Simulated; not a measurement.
Input

```yaml
crystal:
  lattice:
    - [0.0, 2.2113431865, 2.2113431865]
    - [2.2113431865, 0.0, 2.2113431865]
    - [2.2113431865, 2.2113431865, 0.0]
  atoms:
    - { symbol: Fe, position: [0.0, 0.0, 0.0], spin: 2.5 }
    - { symbol: Fe, position: [0.5, 0.5, 0.5], spin: -2.5 }
hamiltonian:
  xc: lda
  pseudopotentials:
    kind: paw
    paw:
      Fe: "pseudopotentials/Fe.paw"
basis:
  ecutwfc: 420
  fft_grid_basis: typed
kpoints:
  mp_grid: { grid: [20, 20, 20], shift: [0, 0, 0] }
magnetization:
  spin_polarized: true
scf:
  occupations: { method: fermi_dirac, width: 0.05 }
```

Terminal output

```
Warning: the record states the generating functional pbe (its physics header spells it `PBE`), which answers neither for hamiltonian.xc's functional nor for the lda family's — results may be inconsistent (PPs are generated against a specific XC)
Engine: dft, x86_64-unknown-linux-gnu
Pseudopotentials: kind: paw
Pseudopotential: Fe, paw, valence charge 16, recommended cutoff 420 eV (normal) 
Functional definition: SPW92
  exchange = slater_x
  correlation = pw_c
Crystal: 2 atoms, lattice volume = 21.627 Å³
Basis set: ecut = 420 eV, 411 PW (Γ)
Bands: 23, of which v1, the nominal top of the filled ones, is band 16 counted from 1 (15 counted from 0)
Symmetry: 48 space group operations
Space group: Fm-3m (ITA 225), of the structure as read, at distance tolerance 2.8e-5 Å
Magnetic group: BNS 225.121 (UNI 1623), of the structure as read, at distance tolerance 2.8e-5 Å
k-points: 256 of 8000
Non-local potential: Fe, projectors of the file, l = 0: 3, l = 1: 2, l = 2: 3, l = 3: 1
PAW form: soft (Blöchl's): semilocal exchange-correlation on the pseudo side does not see the compensation charge
PAW frozen core: Fe, regenerated for the run's functional, and the local potential with it (the file was generated under x = pbe(κ = 0.804, μ = 0.2195149727645171), c = pbe(β = 0.06672455060314922))
PAW one-centre angular grid: Fe, 590 points (default); XC on 64 Gauss nodes
Initial density: superposition of atomic densities (chi_scale 0.1, normalization cell)
Starting moments: Σ|m| = 5 μB on 2 of 2 sites
Starting magnetic order: antiferromagnet; a translation exchanges its spin sublattices: spin-degenerate at every k-point
Initial wavefunctions: pseudopotential atomic-orbital guess
Functional: x = slater, c = lda
SCF iter   1: F=—  HF=-8837.774207 eV  |F-HF|=—  |Δ(HF+E_count)|=         —  Δρ=2.14e-1 (↑2.14e-1 ↓2.14e-1)  dr2=3.06e0  dr2_m=7.88e0  M=0.000 μB ∫|m|=1.386 μB  β_m=0.30  ethr=3.10e-3  ⟨swp⟩=4.8  Hψ=22389  notcnv=0  defer=5
Mixer restart at iter 1: flushing history
spin=Collinear: Kerker preconditioning applied to the charge; magnetization (m = ρ↑ − ρ↓) channel mixes plain (no charge-response kernel on spin).
SCF iter   2: F=—  HF=-8836.258430 eV  |F-HF|=—  |Δ(HF+E_count)|=    1.52e0  Δρ=1.35e-1 (↑1.35e-1 ↓1.35e-1)  dr2=2.46e-1  dr2_m=3.52e0  M=0.000 μB ∫|m|=1.477 μB  β_m=0.53  ethr=3.10e-3  ⟨swp⟩=2.8  Hψ=11896  notcnv=0  defer=92
SCF iter   3: F=—  HF=-8837.843404 eV  |F-HF|=—  |Δ(HF+E_count)|=    1.58e0  Δρ=7.78e-2 (↑7.78e-2 ↓7.78e-2)  dr2=2.73e-2  dr2_m=1.18e0  M=0.000 μB ∫|m|=0.767 μB  β_m=0.73  ethr=7.68e-4  ⟨swp⟩=3.1  Hψ=12355  notcnv=0  defer=92
SCF iter   4: F=—  HF=-8837.977043 eV  |F-HF|=—  |Δ(HF+E_count)|=   1.34e-1  Δρ=1.04e-2 (↑1.04e-2 ↓1.04e-2)  dr2=7.20e-2  dr2_m=1.83e-3  M=0.000 μB ∫|m|=0.079 μB  β_m=0.82  ethr=8.54e-5  ⟨swp⟩=2.9  Hψ=14472  notcnv=0  defer=119
...
spin=Collinear: Kerker preconditioning applied to the charge; magnetization (m = ρ↑ − ρ↓) channel mixes plain (no charge-response kernel on spin).
SCF iter   2: F=-8838.057464 eV  HF=-8838.057464 eV  |F-HF|=6.55e-10  |Δ(HF+E_count)|=   3.89e-9  Δρ=4.84e-6 (↑4.84e-6 ↓1.77e-6)  dr2=1.18e-9  dr2_m=2.14e-9  M=-2.781 μB ∫|m|=2.828 μB  ethr=5.02e-11  ⟨swp⟩=2.5  Hψ=24268  notcnv=0
SCF 3 converged in 2 iterations: F = -8838.057464 eV  dr2 = 1.18e-9
WARN: the starting moments were not kept: 1 of 2 ended reversed and 1 kept their direction, counting a site from 0.1 of the cell's largest site moment. The largest reversed, site 0 (counted from 0, in the order of the report's site_moments_mub), started with +2.5 μB and closes at -1.3e0 μB in its sphere. The starting moments cancel, and the net magnetisation is 2.8e0 μB in size, over 0.1 of its absolute magnetisation of 2.8e0 μB. The SCF closed on another magnetic arrangement than the starting moments describe; that does not show which of the two is lower. This SCF took its magnetisation from a saved state (the deck's checkpoint.read, a session's seed or a resume), or from the single point or search that the run made first, and not from the starting moments. Where the run's atoms have moved since that state, how it is taken is a key of its own (checkpoint.density_extrapolation: follow_atoms, where typed, takes the whole of its magnetisation to them with its atoms, but for some exceptions; the density_extrapolation keyword of a session's seed is the same key). To be rid of a resumed run's state, run its deck in a fresh run directory. To be rid of the state of a single point that the run made first, give starting moments in the input or, where a deck that gives them still makes one, type scf.lower_state_search: off. To try another start, run it without that state.
SCF converged after 2 iterations
Magnetization: -2.7814 μB (14.6093 up, 17.3907 down)
Absolute magnetization: 2.8280 μB (∫|ρ↑−ρ↓|, with the PAW one-centre terms)
Spin contamination: 0.0150 ħ² per cell (⟨S²⟩ above its minimum at these occupations)
Per-site moments (μB) at R_I (Å): [(-1.3478245908164421, 0.9121790644312502), (-1.3478248521903693, 0.9121790644312502)]
Free energy (F): -8838.057464 eV
Harris-Foulkes:  -8838.057464 eV  (|F-HF|=6.55e-10)
Internal energy: -8838.029031 eV  (E = F + TS)
E sigma→0 (E₀):  -8838.043247 eV
Entropy (-TS):   -0.028433 eV (-14.216 meV/atom)
Fermi energy:    19.521636 eV
--- Per-component energies (eV) ---
  E_band       = -394.715242
  E_kinetic    = 715.653382
  E_local      = -4192.479798  (includes V_loc(G=0)·N_el)
  E_nonlocal   = 445.554329
  E_hartree    = 1772.723719
  E_xc         = -236.592013
  E_vxc        = -306.242589  (∫ρ·V_xc dr)
  E_paw        = -2613.917925  (= ΣΔE_a)
  E_vpaw       = -602.652133  (= ΣTr[D̂ρ^β])
  E_aug_tail   = 0.001295  (compensation charges beyond the density's cutoff)
  E_ewald      = -4729.775092
  E_core_change = 0.803071  (= ΣΔE_core)
  E_smearing   = -0.028433  (= −TS)
  E_closure    = 0.000000  (closes the sum)
  Σ components = -8838.057464   (vs F -8838.057464, Δ=0.00e0)
--- Band table (eV; the first three rows and the last of 512) ---
  k-point 0 ↑: bands = ["-66.1141", "-65.7343", "-32.7498", "-32.7498", "-32.7498", "-32.1174", "-32.1174", "-32.1174", "10.9267", "15.8230", "15.8230", "16.2511", "16.2511", "16.2511", "21.5321", "21.5321", "21.5321", "22.6875", "22.6875", "32.5089", "34.1942", "34.1942", "34.1942"]
  k-point 1 ↑: bands = ["-66.1117", "-65.7365", "-32.7470", "-32.7462", "-32.7462", "-32.1226", "-32.1216", "-32.1216", "10.9921", "15.8504", "15.8504", "16.2418", "16.2851", "16.2851", "21.5010", "21.5090", "21.5090", "22.6192", "22.6192", "32.5042", "33.7229", "34.1928", "34.1928"]
  k-point 2 ↑: bands = ["-66.1044", "-65.7431", "-32.7386", "-32.7356", "-32.7356", "-32.1381", "-32.1341", "-32.1341", "11.1863", "15.9324", "15.9324", "16.2160", "16.3861", "16.3861", "21.4108", "21.4395", "21.4395", "22.4210", "22.4210", "31.9593", "33.2362", "34.1914", "34.1914"]
  k-point 255 ↓: bands = ["-67.4697", "-67.4697", "-34.3982", "-34.3982", "-33.9568", "-33.9568", "-33.5277", "-33.5277", "14.9434", "14.9434", "15.8030", "15.8030", "17.7612", "17.7612", "18.3440", "18.3440", "19.2663", "19.2663", "22.1635", "22.1635", "25.5479", "25.5479", "37.6004"]
```

Run time: the run behind this (2 atoms in its input) took 99 s of wall time on 2 threads of AMD EPYC 7R43 (Zen 3). The host was shared, so the time is rough. The program was a development build.
